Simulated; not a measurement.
Computed with DFT PBE, scalar-relativistic, plane waves, PAW. All cells share a 420 eV cutoff and Γ-centred k meshes spaced at most about 0.3 Å⁻¹ (about 0.25 or finer for metals, 2π included). No spin polarisation.

All energies are static (0 K, no zero-point motion).

Two forms of La3HfO were relaxed alike.

A.

```
CELL_PARAMETERS angstrom
3.42643 0.00000 0.00000
0.00000 4.67221 4.54452
0.00000 -4.67221 4.54452
ATOMIC_POSITIONS crystal
La 0.50000 0.11693 0.76600
La 0.50000 0.76600 0.11693
La 0.00000 0.59472 0.59472
Hf 0.50000 0.27550 0.27550
O 0.00000 0.85384 0.85384
```

B.

```
CELL_PARAMETERS angstrom
6.64754 0.00000 0.00000
-3.32377 5.75694 0.00000
0.00000 0.00000 3.93647
ATOMIC_POSITIONS crystal
La 0.50000 0.00000 0.00000
La 0.00000 0.50000 0.00000
La 0.50000 0.50000 0.00000
Hf 0.00000 0.00000 0.50000
O 0.00000 0.00000 0.00000
```

Problem. Which form is favoured at zero pressure, and by what margin per atom?

Solution. A is lower, by 93 meV/atom. A has space group Amm2 (No. 38), 29.1 Å³/atom and no gap on its mesh; B has space group P6/mmm (No. 191), 30.1 Å³/atom and no gap. Counting Hf or La atoms around O (for each partner element, those within 1.25 times its shortest distance or 1.15 times the sum of covalent radii, where it is the nearest in units of that sum or under 1.3; a plus sign parts groups by distance over the sum of covalent radii), A has O 5 and B has O 2+6. The denser one is the lower, and pressure would at first widen the difference. In A, around La on a site of symmetry m lie 2 O at 2.50 Å, 3 La at 3.28–3.43 Å, 2 Hf at 3.39–3.45 Å and 4 La at 3.75–3.94 Å; Hf has 6 La at 3.37–3.45 Å and 2 Hf at 3.43 Å; around O lie 1 La at 2.36 Å and 4 La at 2.50 Å; 1 more site not described. In B, La is surrounded by 4 La at 3.32 Å, 2 O at 3.32 Å, 4 Hf at 3.86 Å and 2 La at 3.94 Å; around Hf lie 2 O at 1.97 Å, 12 La at 3.86 Å and 2 Hf at 3.94 Å; O has 2 Hf at 1.97 Å and 6 La at 3.32 Å. Both come from invented guesses. The lowest form computed isn't among them: it has the antiperovskite type, space group Pm-3m (No. 221), 26.2 Å³/atom and lies 0.34 eV/atom below the best shown.

Spin–orbit coupling, which can matter for Hf, is left out. A magnetic state wasn't ruled out in cells without spin, among them Amm2, P6/mmm. Cells relaxed within their symmetry can be saddle points. Some candidate types were left out of the draw beforehand, so a known form may be missing.
